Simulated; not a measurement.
# Relaxing ruthenium (beta-Sn type)

Computed with DFT, BLYP, plane waves (420 eV) with PAW, scalar-relativistic. The PAW files were generated under PBE, with cores re-solved for the functional.

k-point mesh 14×14×10, Fermi-Dirac smearing 0.1 eV, no spin polarisation. Cell and atoms relax.

Starting structure:

```yaml
crystal:
  lattice:
    - [-2.3533498774, 2.3533498774, 1.2849290331]
    - [2.3533498774, -2.3533498774, 1.2849290331]
    - [2.3533498774, 2.3533498774, -1.2849290331]
  atoms:
    - { symbol: Ru, position: [0.0, 0.0, 0.0] }
    - { symbol: Ru, position: [0.75, 0.25, 0.5] }
hamiltonian:
  xc: blyp
  pseudopotentials:
    kind: paw
    paw:
      Ru: "pseudopotentials/Ru.paw"
basis:
  ecutwfc: 420
  fft_grid_basis: typed
kpoints:
  mp_grid: { grid: [14, 14, 10], shift: [0, 0, 0] }
magnetization:
  spin_polarized: false
scf:
  occupations: { method: fermi_dirac, width: 0.1 }
relax:
  max_steps: 60
  f_tol: 0.01
  cell: {}
```

Task: What cell does the relaxation end in?

Result: Cmcm with a = 2.789 Å, b = 8.089 Å, c = 2.752 Å; 15.52 Å³ per atom against 14.23 at the start (9.1 %).

The cell has left the beta-Sn structure type; it ends in Cmcm.

Task: How much energy does the relaxation gain?

Result: 688.1 meV per atom.

The k-point mesh keeps fewer symmetry operations than the starting structure has, so the cell can leave it.

The BLYP relaxation behind this (2 atoms in its input) took 3.4 min of wall time on 2 threads (processor not recorded). The program was a development build.
